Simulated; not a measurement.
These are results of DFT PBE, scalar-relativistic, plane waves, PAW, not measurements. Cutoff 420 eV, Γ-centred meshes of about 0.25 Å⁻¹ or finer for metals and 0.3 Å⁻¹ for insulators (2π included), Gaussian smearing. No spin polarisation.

Temperature and zero-point effects are left out.

Two relaxed structures of Ta₄Al:

A.

```yaml
crystal:
  lattice:
    - [-3.59789, 3.59789, 1.74125]
    - [3.59789, -3.59789, 1.74125]
    - [3.59789, 3.59789, -1.74125]
  atoms:
    - { symbol: Ta, position: [0.40394, 0.80175, 0.20569] }
    - { symbol: Ta, position: [0.80175, 0.59606, 0.39780] }
    - { symbol: Ta, position: [0.59606, 0.19825, 0.79431] }
    - { symbol: Ta, position: [0.19825, 0.40394, 0.60220] }
    - { symbol: Al, position: [0.00000, 0.00000, 0.00000] }
```

B.

```yaml
crystal:
  lattice:
    - [0.00000, 2.29213, 11.38974]
    - [1.70459, 0.00000, 11.38974]
    - [1.70459, 2.29213, 0.00000]
  atoms:
    - { symbol: Ta, position: [0.19873, 0.19873, 0.80127] }
    - { symbol: Ta, position: [0.59733, 0.59733, 0.40267] }
    - { symbol: Ta, position: [0.80127, 0.80127, 0.19873] }
    - { symbol: Ta, position: [0.40267, 0.40267, 0.59733] }
    - { symbol: Al, position: [0.00000, 0.00000, 0.00000] }
```

Question: Which placement of the atoms is lower in energy, and by how much?

Answer: B is lower, by 28 meV/atom. The two share one framework of sites and differ in which element sits where. A has Ta and Al ordered on bcc sites, space group I4/m (No. 87), 18.0 Å³/atom and no gap on its mesh; B has Ta and Al ordered on bcc sites, space group Fmmm (No. 69), 17.8 Å³/atom and no gap. Counting all near atoms (those within 1.25 times the shortest distance at each site; a plus sign parts nearer from farther groups), A has Ta 14, Al 8+6 and B has Ta 8+6, Al 8+6. In A, Ta is surrounded by 6 Ta at 2.84–2.91 Å, 2 Al at 2.87 Å, 3 Ta at 3.17–3.22 Å, 1 Al at 3.24 Å and 2 Ta at 3.48 Å; Al is surrounded by 8 Ta at 2.87 Å, 4 Ta at 3.24 Å and 2 Al at 3.48 Å. In B, Ta on its first site has 8 Ta at 2.86–2.89 Å and 6 Ta at 3.25–3.41 Å; around Ta on its second site lie 2 Al at 2.80 Å, 6 Ta at 2.86–2.87 Å, 2 Al at 3.19 Å and 4 Ta at 3.25–3.41 Å; Al is surrounded by 4 Ta at 2.80 Å, 4 Al at 2.86 Å, 4 Ta at 3.19 Å and 2 Al at 3.41 Å. Both come from trial cells of a structure search, whose lowest cell (I4/mmm, 17.7 Å³/atom) lies 35 meV/atom below the lower of the two.

The k mesh leaves some 4 meV/atom of noise in the energy of each metallic cell. Spin–orbit coupling, which can matter for Ta, is left out. With atoms moved at random, A and B came back.

Run times: 3 of the runs behind this (PBE cell relaxation; inputs of 5 atoms) took 73 s to 4.3 min of wall time each, on one thread of Intel Xeon at 2.7 GHz. Launch command: `dft run input.yaml --threads 1 --pin off --max-ram 2560MiB --backend cpu --events-out ev --progress --plain --runs-dir out`. The hosts were shared with other jobs. The program was a development build.
